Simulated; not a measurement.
## What a trial cell of Br relaxes into

These are results of DFT r2SCAN, scalar-relativistic, plane waves, PAW, not measurements. Cutoff 500 eV, Γ-centred k mesh, Gaussian smearing, no spin polarisation in the final step.

The start puts Br on the alpha-mercury structure type (R-3m, No. 166), at a guessed volume.

```xyz
1
Lattice="1.8957 1.0945 2.4480 -1.8957 1.0945 2.4480 0.0000 -2.1890 2.4480" Properties=species:S:1:pos:R:3 pbc="T T T"
Br    0.0000    0.0000    0.0000
```

Cell and atoms relax at zero pressure; the relaxation can't lower the symmetry of the start.

Energies count from the standard state of Br at the same level.

**Question.** Describe the relaxed structure.

**Answer.** It ends in Pm-3m (No. 221). The result has the simple cubic structure. Conventional cell: a = 3.078 Å. Br has 6 Br at 3.08 Å.

```cif
data_structure
_symmetry_space_group_name_H-M 'Pm-3m'
_symmetry_Int_Tables_number 221
_cell_length_a 3.0784
_cell_length_b 3.0784
_cell_length_c 3.0784
_cell_angle_alpha 90.000
_cell_angle_beta 90.000
_cell_angle_gamma 90.000
_cell_volume 29.17
loop_
_atom_site_label
_atom_site_type_symbol
_atom_site_symmetry_multiplicity
_atom_site_Wyckoff_symbol
_atom_site_fract_x
_atom_site_fract_y
_atom_site_fract_z
_atom_site_occupancy
Br1 Br 1 a 0.00000 0.00000 0.00000 1
```

**Question.** What are its volume, energy, density and gap?

**Answer.** The volume per atom is 29.17 Å³, the density is 4.55 g/cm³ and the energy over the standard structure is 0.51 eV/atom. The gap on the 15×15×15 mesh is 0 eV (a metal).

The final run used a 15×15×15 mesh on its 1-atom cell and 0.10 eV smearing. For metals, differences of a few meV/atom aren't resolved. A structure relaxed within its symmetry needn't be a true minimum.

Run times: 3 timed runs behind this needed 1.5 s to 1.7 min of wall time each, on one thread (processor not recorded). Among them: r2SCAN single point, 1.5 s; r2SCAN cell relaxation, 1.7 min. Each time covers all that its run computed. The program was a development build.
